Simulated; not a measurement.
The cell is an ordered 8-atom cell of B4Sb3As on the zincblende lattice (P-43m); cell and atoms were relaxed with r2SCAN. The symmetry is P-43m (No. 215, cubic); conventional cell a = 5.136 Å, 16.94 Å³ an atom. Around As lie 4 B at 2.13 Å; around B lie 1 As at 2.13 Å and 3 Sb at 2.26 Å; around Sb lie 4 B at 2.26 Å.

```
As B Sb
1.0
     5.13634    0.00000    0.00000
     0.00000    5.13634    0.00000
     0.00000    0.00000    5.13634
As B Sb
1 4 3
Direct
  0.00000 0.00000 0.00000
  0.76043 0.76043 0.76043
  0.23957 0.23957 0.76043
  0.23957 0.76043 0.23957
  0.76043 0.23957 0.23957
  0.50000 0.50000 0.00000
  0.50000 0.00000 0.50000
  0.00000 0.50000 0.50000
```

3 runs of the program on this cell differ in the functional (and in the settings that go with it). Levels are in eV from each run's valence top; v1 is the last filled band, c1 the first empty one.

Run A, mean stress -1.4 GPa (compression positive):

| point | v2 | v1 | c1 | c2 |
| --- | --- | --- | --- | --- |
| Γ | 0.00 | 0.00 | 1.36 | 1.36 |
| X | -2.39 | -2.39 | 1.83 | 1.94 |
| M | -1.84 | -1.50 | 2.99 | 3.57 |

Run B, mean stress 0.0 GPa (compression positive):

| point | v2 | v1 | c1 | c2 |
| --- | --- | --- | --- | --- |
| Γ | 0.00 | 0.00 | 0.97 | 0.97 |
| X | -2.33 | -2.33 | 1.37 | 1.52 |
| M | -1.79 | -1.46 | 2.49 | 3.02 |

Run C, mean stress -1.5 GPa (compression positive):

| point | v2 | v1 | c1 | c2 |
| --- | --- | --- | --- | --- |
| Γ | 0.00 | 0.00 | 2.02 | 2.02 |
| X | -2.44 | -2.44 | 2.47 | 2.58 |
| M | -1.88 | -1.54 | 3.65 | 4.24 |

**Question.** Match the runs to r2SCAN, HSE06, PBE0.

**Answer.** A is HSE06, B is r2SCAN, C is PBE0. In order of the gap: r2SCAN 0.93, HSE06 1.33, PBE0 1.98 eV. The stress vanishes for r2SCAN, which relaxed the cell.

No spin polarisation. The prototype was imposed, so other structures may be more stable.

Spin-orbit coupling is left out, which matters wherever the heavy atoms make up the band edges.

The program warns that its thresholds are loose for a hybrid's stress.

The meshes of the hybrids are coarse, so their gaps aren't converged to the digits shown.

Wall time of the runs with 8 atoms in the input: PBE band structure, 2.3 s; r2SCAN single point, 2.8 s; r2SCAN relaxation, 4.4 s; PBE relaxation, 4.7 s; PBE0 single point, 39 s; HSE06 single point, 39 s. They ran on 4 threads of AMD EPYC 9R45 (Zen 5). Launch command: `dft run input.yaml --threads 4 --pin off --max-ram 6451MiB --backend cpu --events-out ev --progress --plain --runs-dir out`. The times give a sense of scale, and aren't a controlled comparison. The hosts were shared, and the program was a development build.
